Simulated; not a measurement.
The calculation used DFT PBE, scalar-relativistic, plane waves, PAW. All cells share a 420 eV cutoff and Γ-centred k meshes spaced at most about 0.3 Å⁻¹ (about 0.25 or finer for metals, 2π included). No spin polarisation in the final relaxations.

Temperature and zero-point effects are left out. All come from trial cells, and lower structures may exist.

Question: These unrelaxed guesses for ZrTiS2 are each relaxed within their symmetry. Order them by the energy at which they end, lowest first.
A.

```
Zr Ti S
1.0
     3.57994    0.00000    0.00000
     0.00000    3.57994    0.00000
     0.00000    0.00000    4.95188
Zr Ti S
1 1 2
Direct
  0.00000 0.00000 0.00000
  0.50000 0.50000 0.50000
  0.00000 0.00000 0.50000
  0.50000 0.50000 0.00000
```

B.

```
Zr Ti S
1.0
     4.38610    0.00000    0.00000
     0.00000    4.38610    0.00000
     0.00000    0.00000    3.61400
Zr Ti S
1 1 2
Direct
  0.50000 0.50000 0.50000
  0.00000 0.00000 0.00000
  0.00000 0.50000 0.00000
  0.50000 0.00000 0.00000
```

C.

```
Zr Ti S
1.0
     3.18584    0.00000    0.00000
    -1.59292    2.75902    0.00000
     0.00000    0.00000    8.65477
Zr Ti S
1 1 2
Direct
  0.33333 0.66667 0.00000
  0.66667 0.33333 0.50000
  0.33333 0.66667 0.67708
  0.33333 0.66667 0.32292
```

D.

```
Zr Ti S
1.0
     4.26223    0.00000    0.00000
     0.00000    4.26223    0.00000
     0.00000    0.00000    3.80033
Zr Ti S
1 1 2
Direct
  0.00000 0.00000 0.00000
  0.50000 0.50000 0.00000
  0.50000 0.00000 0.50000
  0.00000 0.50000 0.50000
```

Answer: A (ends in P4/mmm, 0 meV/atom), D (ends in P4/mmm, 59 meV/atom), B (ends in P4/mmm, 183 meV/atom), C (ends in P-6m2, 273 meV/atom).

Cells relaxed within their symmetry can be saddle points. Some candidate types were left out of the draw beforehand, so a known form may be missing.

Run times: 4 of the runs behind this (PBE cell relaxation; inputs of 4 atoms) took 62 s to 2.4 min of wall time each, on one thread of Arm Neoverse V1. Launch command: `dft run input.yaml --threads 1 --pin off --max-ram 2560MiB --backend cpu --events-out ev --progress --plain --runs-dir out`. The hosts were shared, and the program was a development build.
